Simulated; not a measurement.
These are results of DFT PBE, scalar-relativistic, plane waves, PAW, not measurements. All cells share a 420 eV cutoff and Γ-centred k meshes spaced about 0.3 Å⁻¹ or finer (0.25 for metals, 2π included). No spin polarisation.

Relaxed structures of HfZr4C3, with energies over the first row. Coordination counts C atoms around Hf and Zr (those within 1.25 times the shortest such distance or 1.15 times the sum of covalent radii, 1.27 where that leaves under three; the shortest distance is added where it exceeds 1.18 times the sum of covalent radii; a slash parts the counts of unlike sites).

```tsv
#	form	sites	V (Å³/atom)	coordination	ΔE (meV/atom)
1	R-3m	Zr 6c, 6c; Hf 3a; C 6c, 3b	16.2	Hf 6, Zr 3	0
2	R-3m	Zr 6c, 6c; Hf 3a; C 6c, 3b	16.0	Hf 2 from 3.9 Å, Zr 3/6	71
```

A further structure, relaxed alike:

```
Zr Hf C
1.0
     5.25731   -2.32936    0.00000
     5.25731    2.32936    0.00000
    -5.15893    0.00000    5.27830
Zr Hf C
4 1 3
Direct
  0.78187 0.78187 0.38324
  0.21813 0.21813 0.61676
  0.41022 0.41022 0.21710
  0.58978 0.58978 0.78290
  0.00000 0.00000 0.00000
  0.50000 0.50000 0.00000
  0.30063 0.30063 0.39898
  0.69937 0.69937 0.60102
```

Q: Where does it fall in the ranking, and at what energy?

A: It falls between rows 1 and 2, 45 meV/atom above row 1, with space group C2/m (No. 12) and 16.2 Å³/atom. Counting C atoms around Hf and Zr, this cell has Hf 4, Zr 3/4 and row 1 has Hf 6, Zr 3. Around Zr on its first site lie 4 C at 2.25–2.33 Å, 8 Zr at 3.17–3.36 Å and 3 Hf at 3.24–3.37 Å; Zr on its second site has 3 C at 2.29–2.36 Å, 9 Zr at 3.16–3.46 Å and 3 Hf at 3.32–3.39 Å; around Hf lie 4 C at 2.33–2.38 Å and 12 Zr at 3.24–3.39 Å; around C on a site of symmetry 2/m lie 4 Zr at 2.25–2.36 Å and 2 Hf at 2.33 Å; 1 more site not described.

For metals, differences of a few meV/atom aren't resolved. These runs have no spin–orbit coupling, which can matter for Hf. Trial moments fell under 0.15 μB along the way in R-3m and C2/m; another start might hold them. Cells relaxed within their symmetry can be saddle points.

Wall-clock times with 8 atoms in the input, where recorded: PBE single point (3 runs), 43 to 58 s each; PBE cell relaxation (3 runs), 3.6 to 6.1 min each. They ran on one thread of Arm Neoverse V2. Launch command: `dft run input.yaml --threads 1 --pin off --max-ram 2560MiB --backend cpu --events-out ev --progress --plain --runs-dir out`. This isn't a like-for-like benchmark. The hosts were shared, and the program was a development build.
